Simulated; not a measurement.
An input:

```yaml
crystal:
  lattice:
    - [2.491755966, 0.0, 0.0]
    - [-1.245877983, 2.1579239666, 0.0]
    - [0.0, 0.0, 4.0690374925]
  atoms:
    - { symbol: Ni, position: [0.3333333333, 0.6666666667, 0.25], spin: 0.8 }
    - { symbol: Ni, position: [0.6666666667, 0.3333333333, 0.75], spin: -0.8 }
hamiltonian:
  xc: pbe
  pseudopotentials:
    kind: paw
    paw:
      Ni: "pseudopotentials/Ni.paw"
basis:
  ecutwfc: 420
  fft_grid_basis: typed
kpoints:
  mp_grid: { grid: [14, 14, 8], shift: [0, 0, 0] }
magnetization:
  spin_polarized: true
scf:
  occupations: { method: fermi_dirac, width: 0.05 }
relax:
  max_steps: 60
  f_tol: 0.01
  cell: {}
```

Output

```
Engine: dft, x86_64-unknown-linux-gnu
Pseudopotentials: kind: paw
Pseudopotential: Ni, paw, valence charge 18, recommended cutoff 420 eV (normal) 
Functional definition: PBE
  parameter kappa = 0.804
  parameter beta = 0.06672455060314922
  exchange = pbe_x(kappa = kappa, mu = beta*pi^2/3)
  correlation = pbe_c(beta = beta)
Crystal: 2 atoms, lattice volume = 21.879 Å³
Basis set: ecut = 420 eV, 403 PW (Γ), exchange–correlation on 36×36×60 points (8 copies of the dense FFT grid, shifted against one another)
Bands: 23, of which v1, the nominal top of the filled ones, is band 18 counted from 1 (17 counted from 0)
Symmetry: 12 space group operations
Space group: P-6m2 (ITA 187), of the structure as read, at distance tolerance 2.8e-5 Å
Magnetic group: BNS 194.267 (UNI 1497), of the structure as read, at distance tolerance 2.8e-5 Å
k-points: 120 of 1568 (time reversal used)
Non-local potential: Ni, projectors of the file, l = 0: 3, l = 1: 2, l = 2: 3, l = 3: 1
PAW form: soft (Blöchl's): semilocal exchange-correlation on the pseudo side does not see the compensation charge
PAW one-centre angular grid: Ni, 590 points (default); XC on 64 Gauss nodes
Initial density: superposition of atomic densities (chi_scale 0.1, normalization cell)
Starting moments: Σ|m| = 1.6 μB on 2 of 2 sites
Starting magnetic order: antiferromagnet; an inversion exchanges its spin sublattices: spin-degenerate at every k-point
Initial wavefunctions: pseudopotential atomic-orbital guess
Functional: x = pbe(κ = 0.804, μ = 0.2195149727645171), c = pbe(β = 0.06672455060314922)
iter 1 solved again at ethr=2.65e-3 eV; its pass at ethr=3.10e-3 eV (dr2=9.55e-1 eV) is discarded
SCF iter   1: F=—  HF=-11677.639756 eV  |F-HF|=—  |Δ(HF+E_count)|=         —  Δρ=4.39e-2 (↑4.39e-2 ↓4.39e-2)  dr2=9.55e-1  dr2_m=4.16e-2  M=-0.000 μB ∫|m|=1.448 μB  β_m=0.30  ethr=2.65e-3  ⟨swp⟩=1.0  Hψ=28089  notcnv=0
Mixer restart at iter 1: flushing history
SCF iter   2: F=—  HF=-11677.557009 eV  |F-HF|=—  |Δ(HF+E_count)|=   8.27e-2  Δρ=1.56e-2 (↑1.56e-2 ↓1.56e-2)  dr2=2.84e-2  dr2_m=2.33e-2  M=-0.000 μB ∫|m|=1.383 μB  β_m=0.29  ethr=2.65e-3  ⟨swp⟩=2.0  Hψ=8472  notcnv=0
SCF iter   3: F=—  HF=-11678.137241 eV  |F-HF|=—  |Δ(HF+E_count)|=         —  Δρ=4.19e-2 (↑4.19e-2 ↓4.18e-2)  dr2=5.55e-2  dr2_m=3.17e-1  M=0.000 μB ∫|m|=0.924 μB  β_m=0.29  ethr=7.88e-5  ⟨swp⟩=2.0  Hψ=10568  notcnv=0  defer=28
Mixer restart at iter 3: flushing history
...
SCF iter   5: F=—  HF=-11679.399866 eV  |F-HF|=—  |Δ(HF+E_count)|=  1.20e-10  Δρ=5.63e-7 (↑1.89e-7 ↓5.63e-7)  dr2=6.21e-11  dr2_m=9.90e-12  M=1.339 μB ∫|m|=1.509 μB  β_m=0.50  ethr=1.00e-12  ⟨swp⟩=1.1  Hψ=5534  notcnv=0
SCF iter   6: F=—  HF=-11679.399866 eV  |F-HF|=—  |Δ(HF+E_count)|=  1.09e-11  Δρ=2.32e-7 (↑1.53e-7 ↓2.32e-7)  dr2=1.33e-12  dr2_m=6.76e-12  M=1.339 μB ∫|m|=1.509 μB  β_m=0.75  ethr=1.00e-12  ⟨swp⟩=1.0  Hψ=5520  notcnv=0
SCF iter   7: F=-11679.399866 eV  HF=-11679.399866 eV  |F-HF|=5.46e-12  |Δ(HF+E_count)|=  3.27e-11  Δρ=1.83e-7 (↑2.85e-8 ↓1.83e-7)  dr2=4.43e-12  dr2_m=1.45e-12  M=1.339 μB ∫|m|=1.509 μB  ethr=1.00e-12  ⟨swp⟩=4.0  Hψ=23448  notcnv=0
the starting moments were not kept: 1 of 2 ended reversed and 1 kept their direction, counting a site from 0.1 of the cell's largest site moment. The largest reversed, site 1 (counted from 0, in the order of the report's site_moments_mub), started with -0.8 μB and closes at +7.1e-1 μB in its sphere. The starting moments cancel, and the net magnetisation is 1.4e0 μB in size, over 0.1 of its absolute magnetisation of 1.5e0 μB.
SCF 5 converged in 7 iterations: F = -11679.399866 eV  dr2 = 4.43e-12
relax step   5: F+E_penalty+E_count = -11679.39986636 eV  Δ(F+E_penalty+E_count) = +6.763e-6 eV  max|allowed force component| = 3.701e-17 eV/Å  Δτ_max = 0.0000 Å  P = +0.041 GPa  Ω = 21.863 Å³  stress off target by 4.14e-2 GPa  SCF on the basis re-selected at this cell (its energy is not comparable with the rows above)  (7 SCF iters)
basis re-selected at this cell: Δ(F+E_penalty+E_count) = +6.763e-6 eV, ΔP = +0.001 GPa vs the last step (what re-selecting the basis moved, of the pressure what is left beyond the Pulay correction that the steps carried, after the strain that the cell walked since its last selection, with what the two solves' SCF thresholds leave and, on support functions, any second-order correction that the steps lacked; it is no measure of the basis error at this ecutwfc). This SCF's stress stands 4.14e-2 GPa from its target on what of the cell is left free (relax.cell.stress_tol is 5.00e-2 GPa) and its largest allowed force component is 3.70e-17 eV/Å (relax.f_tol is 1.00e-2 eV/Å): within both
SCF converged after 7 iterations
Magnetization: 1.3394 μB (18.6697 up, 17.3303 down)
Absolute magnetization: 1.5107 μB (∫|ρ↑−ρ↓|, with the PAW one-centre terms)
Spin contamination: 0.0136 ħ² per cell (⟨S²⟩ above its minimum at these occupations)
Per-site moments (μB) at R_I (Å): [(0.7065713268137654, 1.0263555697374587), (0.706571209996453, 1.0263555697374587)]
Free energy (F): -11679.399866 eV
Harris-Foulkes:  -11679.399866 eV  (|F-HF|=5.46e-12)
Internal energy: -11679.362572 eV  (E = F + TS)
E sigma→0 (E₀):  -11679.381219 eV
Entropy (-TS):   -0.037294 eV (-18.647 meV/atom)
Fermi energy:    18.099681 eV
--- Per-component energies (eV) ---
  E_band       = -571.905918
  E_kinetic    = 563.968642
  E_local      = -6890.183218  (includes V_loc(G=0)·N_el)
  E_nonlocal   = 1271.267837
  E_hartree    = 2875.880462
  E_xc         = -169.497728
  E_vxc        = -218.561303  (∫ρ·V_xc dr)
  E_paw        = -3259.324768  (= ΣΔE_a)
  E_vpaw       = -1050.159645  (= ΣTr[D̂ρ^β])
  E_aug_tail   = 0.001050  (compensation charges beyond the density's cutoff)
  E_ewald      = -6071.474848
  E_smearing   = -0.037294  (= −TS)
  E_closure    = -0.000000  (closes the sum)
  Σ components = -11679.399866   (vs F -11679.399866, Δ=0.00e0)
--- Forces (eV/Å), atoms counted from 1 ---
  atom   1  Ni    -0.00000000    -0.00000000     0.00000000
  atom   2  Ni    -0.00000000     0.00000000     0.00000000
  max |Σ_I F_I| component: 2.78e-17 eV/Å
--- Stress (GPa, compression-positive) ---
        0.041447      -0.000000       0.000000
       -0.000000       0.041447       0.000000
        0.000000       0.000000       0.040242
  P = ⅓ Tr σ = 0.0410 GPa (0.410 kbar)
--- Relaxed structure (4 steps of the walk, 4 accepted, 1 SCFs on fresh bases) ---
  F+E_penalty+E_count = -11679.39986636 eV   max|allowed force component| = 3.701e-17 eV/Å   (the final SCF, on the basis selected at the relaxed cell)
  cell:  # Å, volume = 21.8627 Å³
    - [2.488134714515051, 2.2877414982803105e-34, 0.0]
    - [-1.2440673572575256, 2.154787870807976, 0.0]
    - [0.0, 0.0, 4.077804264773574]
  atoms:
    - { symbol: Ni, position: [0.3333333333333333, 0.6666666666666666, 0.25] }
    - { symbol: Ni, position: [0.6666666666666666, 0.33333333333333326, 0.7500000000000001] }
```

The PBE relaxation behind this (2 atoms in its input) needed 2 min of wall time on one thread (processor not recorded). The program was a development build.
